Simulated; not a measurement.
Input

```yaml
crystal:
  lattice:
    - [-2.192199714, 2.192199714, 2.192199714]
    - [2.192199714, -2.192199714, 2.192199714]
    - [2.192199714, 2.192199714, -2.192199714]
  atoms:
    - { symbol: Ca, position: [0.0, 0.0, 0.0] }
hamiltonian:
  xc: pbe
  pseudopotentials:
    kind: paw
    paw:
      Ca: "pseudopotentials/Ca.paw"
basis:
  ecutwfc: 420
  fft_grid_basis: typed
kpoints:
  mp_grid: { grid: [17, 17, 17], shift: [0, 0, 0] }
magnetization:
  spin_polarized: false
scf:
  occupations: { method: fermi_dirac, width: 0.1 }
output:
  stress: true
```

and its output:

```
Engine: dft, x86_64-unknown-linux-gnu
Pseudopotentials: kind: paw
Pseudopotential: Ca, paw, valence charge 10, recommended cutoff 420 eV (normal) 
Functional definition: PBE
  parameter kappa = 0.804
  parameter beta = 0.06672455060314922
  exchange = pbe_x(kappa = kappa, mu = beta*pi^2/3)
  correlation = pbe_c(beta = beta)
Crystal: 1 atoms, lattice volume = 42.141 Å³
Basis set: ecut = 420 eV, 791 PW (Γ)
Bands: 9, of which v1, the nominal top of the filled ones, is band 5 counted from 1 (4 counted from 0)
Symmetry: 48 space group operations
Space group: Im-3m (ITA 229), of the structure as read, at distance tolerance 3.5e-5 Å
k-points: 165 of 4913
Non-local potential: Ca, projectors of the file, l = 0: 3, l = 1: 2, l = 2: 2
PAW form: soft (Blöchl's): semilocal exchange-correlation on the pseudo side does not see the compensation charge
PAW one-centre angular grid: Ca, 110 points (default); XC on 64 Gauss nodes
Initial density: superposition of atomic densities (neutral atoms: chi_scale 0, normalization atom), corrected by the library's trained network
Initial wavefunctions: pseudopotential atomic-orbital guess
Functional: x = pbe(κ = 0.804, μ = 0.2195149727645171), c = pbe(β = 0.06672455060314922)
SCF iter   1: F=—  HF=-1816.868825 eV  |F-HF|=—  |Δ(HF+E_count)|=         —  Δρ=9.85e-4  dr2=3.53e-4  ethr=1.77e-3  ⟨swp⟩=6.0  Hψ=12335  notcnv=0
SCF iter   2: F=—  HF=-1816.868901 eV  |F-HF|=—  |Δ(HF+E_count)|=   7.63e-5  Δρ=5.54e-4  dr2=1.13e-4  ethr=3.53e-6  ⟨swp⟩=2.4  Hψ=3604  notcnv=0
SCF iter   3: F=—  HF=-1816.868973 eV  |F-HF|=—  |Δ(HF+E_count)|=   7.18e-5  Δρ=1.33e-4  dr2=1.09e-5  ethr=1.13e-6  ⟨swp⟩=2.5  Hψ=2094  notcnv=0
SCF iter   4: F=—  HF=-1816.868974 eV  |F-HF|=—  |Δ(HF+E_count)|=   1.75e-6  Δρ=3.40e-5  dr2=3.22e-7  ethr=1.09e-7  ⟨swp⟩=2.1  Hψ=1786  notcnv=0
iter 5 did not close the SCF: its close was put off for the readings that it lacked (scf_convergence_deferred on its scf_iter line)
SCF iter   5: F=-1816.868975 eV  HF=-1816.868975 eV  |F-HF|=2.91e-9  |Δ(HF+E_count)|=   3.20e-7  Δρ=4.33e-6  dr2=1.04e-8  ethr=3.22e-9  ⟨swp⟩=2.1  Hψ=1745  notcnv=0
SCF iter   6: F=-1816.868975 eV  HF=-1816.868975 eV  |F-HF|=2.35e-10  |Δ(HF+E_count)|=   4.08e-9  Δρ=8.19e-7  dr2=1.87e-10  ethr=1.04e-10  ⟨swp⟩=1.0  Hψ=4653  notcnv=0
SCF 1 converged in 6 iterations: F = -1816.868975 eV  dr2 = 1.87e-10
SCF converged after 6 iterations
Free energy (F): -1816.868975 eV
Harris-Foulkes:  -1816.868975 eV  (|F-HF|=2.35e-10)
Internal energy: -1816.820768 eV  (E = F + TS)
E sigma→0 (E₀):  -1816.844871 eV
Entropy (-TS):   -0.048207 eV (-48.207 meV/atom)
Fermi energy:    4.986250 eV
--- Per-component energies (eV) ---
  E_band       = -175.002646
  E_kinetic    = 275.595935
  E_local      = -848.237500  (includes V_loc(G=0)·N_el)
  E_nonlocal   = 63.661322
  E_hartree    = 283.916127
  E_xc         = -135.896570
  E_vxc        = -169.386584  (∫ρ·V_xc dr)
  E_paw        = -858.244914  (= ΣΔE_a)
  E_vpaw       = -64.468126  (= ΣTr[D̂ρ^β])
  E_aug_tail   = -0.000006  (compensation charges beyond the density's cutoff)
  E_ewald      = -597.615162
  E_smearing   = -0.048207  (= −TS)
  E_closure    = 0.000000  (closes the sum)
  Σ components = -1816.868975   (vs F -1816.868975, Δ=0.00e0)
--- Stress (GPa, compression-positive) ---
        0.010236      -0.000000      -0.000000
        0.000000       0.010236      -0.000000
        0.000000       0.000000       0.010236
  P = ⅓ Tr σ = 0.0102 GPa (0.102 kbar)
```

The PBE equation of state behind this needed 5 s (wall time) on one thread (processor not recorded). The program was a development build.
